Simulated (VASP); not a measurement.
# Si49H20 in VASP: a series of runs, part 3 of 3

VASP 6.6.1. The steps go on from the part before.

## 5. Single point, PBEsol

INCAR

```
SYSTEM = Si49H20
PREC     = Accurate       ! precision mode
ENCUT    = 400            ! plane-wave cutoff, eV
EDIFF    = 1E-6           ! SCF threshold, eV
ISMEAR   = 0              ! smearing method
SIGMA    = 0.05           ! smearing width, eV
LREAL    = Auto         
LASPH    = .True.         ! aspherical terms in the spheres
NELM     = 60             ! most SCF steps
ALGO     = Fast           ! electronic algorithm
ISIF     = 2              ! what is computed and relaxed
LWAVE    = .False.        ! write WAVECAR
LCHARG   = .False.        ! write CHGCAR
GGA      = PS             ! functional
NBANDS   = 148            ! bands
ISYM     = 0            
LUSENCCL = .False.
```

KPOINTS

```
regular mesh
0
Gamma
  1 1 1
  0 0 0
```

POSCAR is that of step 4.

Potentials or basis: VASP PAW PBE potentials, release 64 (Si, H).

Command:

```
$ cat potpaw_PBE.64/Si/POTCAR potpaw_PBE.64/H/POTCAR > POTCAR
$ mpirun -np 1 vasp_gam > vasp.out
```

OUTCAR:

```text
SYSTEM = Si49H20
   PREC = Accurate
   ENCUT = 400
   EDIFF = 1E-6
   ISMEAR = 0
   LREAL = Auto
   LASPH = .True.
   NELM = 60
   ISIF = 2
   GGA = PS
   ISYM = 0

 ion  position               nearest neighbor table
   1  0.685  0.315  0.410-   9 2.34  15 2.34   8 2.35  24 3.13  20 3.13
   2  0.814  0.682  0.410-  16 2.33  10 2.33   5 2.33  24 3.09
   3  0.049  0.951  0.429-  69 1.50  11 2.35  10 2.35   6 2.40
   4  0.318  0.186  0.410-  12 2.33  11 2.33   7 2.33  20 3.09
   5  0.963  0.540  0.438-   2 2.33   9 2.37  13 2.38
   6  0.206  0.794  0.427-  49 2.35  13 2.36  14 2.36   3 2.40
   7  0.460  0.037  0.438-   4 2.33  15 2.37  14 2.38
   8  0.539  0.461  0.440-   1 2.35  12 2.37  16 2.37
   9  0.874  0.390  0.377-   1 2.34   5 2.37  17 2.37  24 2.37
  10  0.883  0.872  0.376-   2 2.33   3 2.35  23 2.37  18 2.38
  11  0.128  0.117  0.376-   4 2.33   3 2.35  17 2.37  19 2.38
  12  0.388  0.377  0.378-   4 2.33   8 2.37  21 2.38  20 2.38
  13  0.113  0.630  0.377-  18 2.33   6 2.36  21 2.37   5 2.38
  14  0.370  0.887  0.377-  19 2.33   6 2.36  22 2.37   7 2.38
  15  0.610  0.126  0.377-   1 2.34   7 2.37  23 2.37  20 2.37
  16  0.623  0.612  0.378-   2 2.33   8 2.37  22 2.38  24 2.38
  17  0.998  0.252  0.324-  11 2.37   9 2.37  29 2.37  25 2.38
  18  0.002  0.750  0.312-  27 2.32  26 2.32  13 2.33  10 2.38
  19  0.250  0.998  0.312-  27 2.32  28 2.32  14 2.33  11 2.38
  20  0.498  0.251  0.312-  28 2.32  32 2.33  15 2.37  12 2.38   4 3.09   1 3.13
  21  0.249  0.501  0.325-  13 2.37  12 2.38  30 2.38  29 2.38
  22  0.499  0.751  0.325-  14 2.37  16 2.38  30 2.38  31 2.38
  23  0.748  0.002  0.324-  10 2.37  15 2.37  31 2.37  25 2.38
  24  0.749  0.502  0.312-  26 2.32  32 2.33   9 2.37  16 2.38   2 3.09   1 3.13
  25  0.873  0.127  0.265-  33 2.37  23 2.38  17 2.38  35 2.38
  26  0.876  0.625  0.257-  18 2.32  24 2.32  37 2.33  34 2.33
  27  0.124  0.876  0.256-  18 2.32  19 2.32  38 2.33  35 2.33
  28  0.375  0.124  0.257-  19 2.32  20 2.32  39 2.33  36 2.33
  29  0.126  0.375  0.265-  17 2.37  36 2.38  37 2.38  21 2.38
  30  0.373  0.627  0.265-  38 2.38  21 2.38  22 2.38  40 2.38
[... 37 lines left out ...]
  68  0.240  0.609  0.532-  49 1.49
  69  0.012  0.988  0.488-   3 1.50

IMPORTANT INFORMATION: All symmetrisations will be switched off!
NOSYMM: (Re-)initialisation of all symmetry stuff for point group C_1.

----------------------------------------------------------------------------------------

                                     Primitive cell

  volume of cell :    2764.0655

  direct lattice vectors                    reciprocal lattice vectors
     7.680593857  7.680593857  0.000000000     0.065099133  0.065099133 -0.000000000
    -7.680593857  7.680593857  0.000000000    -0.065099133  0.065099133  0.000000000
     0.000000000  0.000000000 23.427650000     0.000000000 -0.000000000  0.042684606

  length of vectors
    10.862000000 10.862000000 23.427650000     0.092064077  0.092064077  0.042684606

  position of ions in fractional coordinates (direct lattice)
     0.685038316  0.315012110  0.409918490
     0.814085888  0.682308602  0.409833370
     0.049457922  0.950634457  0.428507229
     0.317707754  0.185961426  0.409820953
     0.963123879  0.540207626  0.438399423
     0.205706613  0.794236907  0.427396736
[... 61 lines left out ...]
     0.239881556  0.609285854  0.531590323
     0.012452434  0.987620649  0.487806483

  ion indices of the primitive-cell ions
   primitive index   ion index
                 1           1
                 2           2
                 3           3
                 4           4
                 5           5
                 6           6
[... 61 lines left out ...]
                68          68
                69          69

[... 33 lines left out ...]
   dimension x,y,z NGXF=   144 NGYF=  144 NGZF=  320
   ions per type =              49  20
   NGX,Y,Z   is equivalent  to a cutoff of  11.02, 11.02, 11.35 a.u.
   NGXF,Y,Z  is equivalent  to a cutoff of  22.04, 22.04, 22.71 a.u.
 SYSTEM =  Si49H20
   PREC   = accura    normal or accurate (medium, high low for compatibility)
   ISTART =      0    job   : 0-new  1-cont  2-samecut
   ICHARG =      2    charge: 1-file 2-atom 10-const
   ISPIN  =      1    spin polarized calculation?
   LNONCOLLINEAR =      F non collinear calculations
   LSORBIT =      F    spin-orbit coupling
   LASPH  =      T    aspherical Exc in radial PAW
   ENCUT  =  400.0 eV  29.40 Ry    5.42 a.u.  17.71 17.71 38.20*2*pi/ulx,y,z
   NELM   =     60;   NELMIN=  2; NELMDL= -5     # of ELM steps
   EDIFF  = 0.1E-05   stopping-criterion for ELM
   LREAL  =      T    real-space projection
   EDIFFG = 0.1E-04   stopping-criterion for IOM
   NSW    =      0    number of steps for IOM
   IBRION =     -1    ionic relax: 0-MD 1-quasi-New 2-CG
   NFREE  =      0    steps in history (QN), initial steepest desc. (CG)
   ISIF   =      2    stress and relaxation
   ISYM   =      0    0-nonsym 1-usesym 2-fastsym
   POTIM  = 0.5000    time-step for ionic-motion
   TEBEG  =    0.0;   TEEND  =   0.0 temperature during run
   PSTRESS=    0.0 pullay stress
   NELECT =     216.0000    total number of electrons
   NUPDOWN=      -1.0000    fix difference up-down
   EMIN   =  10.00;   EMAX   =-10.00  energy-range for DOS
   EFERMI =   0.00;   METHOD = LEGACY
   ISMEAR =     0;   SIGMA  =   0.05  broadening in eV -4-tet -1-fermi 0-gaus
   EFERMI_NEDOS =   21; number of points for ismear=-14 and -15
   IALGO  =     68    algorithm
   IMIX   =      4    mixing-type and parameters
     AMIX     =   0.40;   BMIX     =  1.00
     AMIX_MAG =   1.60;   BMIX_MAG =  1.00
  volume/ion in A,a.u.               =      40.06       270.33
  Fermi-wavevector in a.u.,A,eV,Ry     =   0.699912  1.322641  6.665175  0.489877
  Thomas-Fermi vector in A             =   1.783921
   LORBIT       =      0    0 simple, 1 ext, 2 COOP (PROOUT), +10 PAW based schemes
   GGA     = PS    functional components
   LHFCALC =     F    Hartree Fock is set to
   AEXX    =    0.0000 exact exchange contribution
   IVDW    =     0    specifies the selected vdW correction
   LEPSILON=     F    determine dielectric tensor
   LRPA    =     F    only Hartree local field effects (RPA)
 non-spin polarized calculation
 RMM-DIIS sequential band-by-band and
 Gauss-broadening in eV      SIGMA  =   0.05
  energy-cutoff  :      400.00
  volume of cell :     2764.07
 maximum number of plane-waves:     25105
 NGX is ok and might be reduce to    70
   NGX = 35   NGY = 35   NGZ = 77

 number of electron     215.9999972 magnetization

 Free energy of the ion-electron system (eV)
  ---------------------------------------------------
  ext. energy  EPLUGINS =         0.00000000
  ---------------------------------------------------
  free energy    TOTEN  =      -333.20223368 eV

  energy without entropy =     -333.20223368  energy(sigma->0) =     -333.20223368

 E-fermi :  -0.9118     XC(G=0):  -4.2688

 val. band max:       -1.1433054931   @ k =   0.0000   0.0000   0.0000
 cond. band min:      -0.6842146547   @ k =   0.0000   0.0000   0.0000
 fundamental gap:      0.4590908384
 Fermi energy:        -0.9118364976

 k-point     1 :       0.0000    0.0000    0.0000
  band No.  band energies     occupation
      1     -12.6198      2.00000
      2     -11.7716      2.00000
      3     -11.7686      2.00000
      4     -11.7238      2.00000
      5     -11.3282      2.00000
      6     -11.3214      2.00000
[... 112 lines left out ...]
    119       0.9822      0.00000
    120       1.0095      0.00000
 [bands above 120 left out]

------------------------ aborting loop because EDIFF is reached ----------------------------------------

  FORCE on cell =-STRESS in cart. coord.  units (eV):
  Direction    XX          YY          ZZ          XY          YZ          ZX
  --------------------------------------------------------------------------------------
  -------------------------------------------------------------------------------------
  Total       18.4849901      6.7814132     -1.9626514      0.0021276     -0.0263918      0.8052603
  in kB       10.7147361      3.9308138     -1.1376415      0.0012333     -0.0152979      0.4667653
  external PRESSURE =       4.5026361 kB  Pullay stress =       0.0000000 kB

 VOLUME and BASIS-vectors are now :
 -----------------------------------------------------------------------------
  energy-cutoff  :      400.00
  volume of cell :     2764.07
      direct lattice vectors                 reciprocal lattice vectors
     7.680593857  7.680593857  0.000000000     0.065099133  0.065099133 -0.000000000
    -7.680593857  7.680593857  0.000000000    -0.065099133  0.065099133  0.000000000
     0.000000000  0.000000000 23.427650000     0.000000000 -0.000000000  0.042684606

 POSITION                                       TOTAL-FORCE (eV/Angst)
 -----------------------------------------------------------------------------------
      2.84202      7.68098      9.60343        -0.170940      0.000333     -0.188330
      1.01213     11.49320      9.60143         0.205642     -0.012809     -0.216435
     -6.92157      7.68130     10.03892         0.081424     -0.000264     -0.074257
      1.01189      3.86848      9.60114         0.205357      0.012981     -0.216183
      3.24825     11.54648     10.27067        -0.105622      0.001898     -0.055840
     -4.52026      7.68016     10.01290        -0.024110     -0.000045      0.041804
[... 61 lines left out ...]
     -2.83724      6.52211     12.45391         0.056908     -0.056574      0.008332
     -7.48987      7.68116     11.42816        -0.024332     -0.000078      0.061326
 -----------------------------------------------------------------------------------
    total drift:                               -0.000086      0.000320     -0.037887

  FREE ENERGIE OF THE ION-ELECTRON SYSTEM (eV)
  ---------------------------------------------------
  free  energy   TOTEN  =      -333.2022336773 eV

  energy  without entropy=     -333.2022336772  energy(sigma->0) =     -333.20223368
```

Run time: 1.7 min. Hardware: 1 × NVIDIA H100 80GB with 1 thread of AMD EPYC 7R13 (Zen 3), shared host; peak memory 1.9 GiB.

Results:

```yaml
Free_energy: -333.2022 eV
Largest_force: 0.349 eV/Å
Band_gap_on_the_k_mesh: 0.46 eV, direct
```

Forces in eV/Å, atoms in the order of the input:
```
Si  -0.171  0.000 -0.188
Si   0.206 -0.013 -0.216
Si   0.081  0.000 -0.074
Si   0.205  0.013 -0.216
Si  -0.106  0.002 -0.056
Si  -0.024  0.000  0.042
Si  -0.105 -0.003 -0.055
Si   0.104  0.000 -0.067
Si  -0.063  0.015  0.054
Si   0.029 -0.028  0.023
Si   0.029  0.029  0.023
Si   0.067  0.020  0.048
Si  -0.040 -0.050  0.056
Si  -0.040  0.050  0.056
Si  -0.063 -0.015  0.054
Si   0.068 -0.020  0.048
Si   0.013 -0.004  0.002
Si  -0.038 -0.056  0.089
Si  -0.038  0.057  0.090
Si  -0.001 -0.017  0.173
Si  -0.003  0.006  0.002
Si  -0.003 -0.006  0.002
Si   0.013  0.004  0.003
Si  -0.001  0.016  0.173
Si   0.013  0.000  0.006
Si  -0.008  0.008 -0.007
Si   0.000  0.000 -0.024
Si  -0.007 -0.008 -0.007
Si  -0.007 -0.018  0.005
Si   0.007  0.000 -0.007
Si  -0.007  0.018  0.004
Si  -0.004  0.000 -0.016
Si   0.018  0.000 -0.032
Si   0.000 -0.004 -0.040
Si  -0.007  0.000 -0.022
Si   0.000  0.004 -0.040
Si   0.022  0.005 -0.034
Si   0.019  0.000 -0.035
Si   0.022 -0.005 -0.034
Si  -0.014  0.000 -0.031
Si   0.256  0.024  0.121
Si  -0.340 -0.021  0.071
Si  -0.341  0.022  0.071
Si  -0.316 -0.003  0.100
Si   0.290  0.001  0.065
Si   0.290  0.000  0.066
Si   0.255 -0.023  0.121
Si  -0.317  0.003  0.099
Si  -0.038 -0.002 -0.086
H   -0.139 -0.023 -0.068
H    0.124  0.022  0.007
H   -0.118  0.027  0.023
H    0.150 -0.025 -0.088
H   -0.118 -0.027  0.023
H    0.150  0.025 -0.088
H   -0.118  0.025  0.020
H    0.156 -0.029 -0.077
H   -0.153  0.009 -0.079
H    0.128 -0.015  0.003
H   -0.153 -0.009 -0.079
H    0.128  0.016  0.003
H   -0.139  0.023 -0.068
H    0.124 -0.022  0.007
H   -0.118 -0.025  0.020
H    0.156  0.030 -0.078
H    0.041  0.067  0.015
H   -0.040 -0.010  0.054
H    0.057 -0.057  0.008
H   -0.024  0.000  0.061
```

Caveat: the PAW data sets were made with another functional, which shifts forces and pressure a little.

## 6. The runs side by side

| level | potentials or basis | gap on the mesh (eV) | largest force (eV/Å) |
| --- | --- | --- | --- |
| optB86b-vdW | VASP PAW PBE potentials, release 64 (Si, H) | 0.51 | 0.38 |
| rev-vdW-DF2 | VASP PAW PBE potentials, release 64 (Si, H) | 0.50 | 0.39 |
| LDA | VASP PAW LDA potentials, release 64 (Si, H) | 0.45 | 0.39 |
| PBEsol | VASP PAW PBE potentials, release 64 (Si, H) | 0.46 | 0.35 |

Alike in all rows: task single point; no spin polarisation; cell as given; k mesh 1 × 1 × 1; cutoff (eV) 400; smearing gaussian 0.05 eV.

Caveats: the PAW data sets were made with another functional, which shifts forces and pressure a little (some runs).

Absolute energies hang on the potentials; compare differences alone.
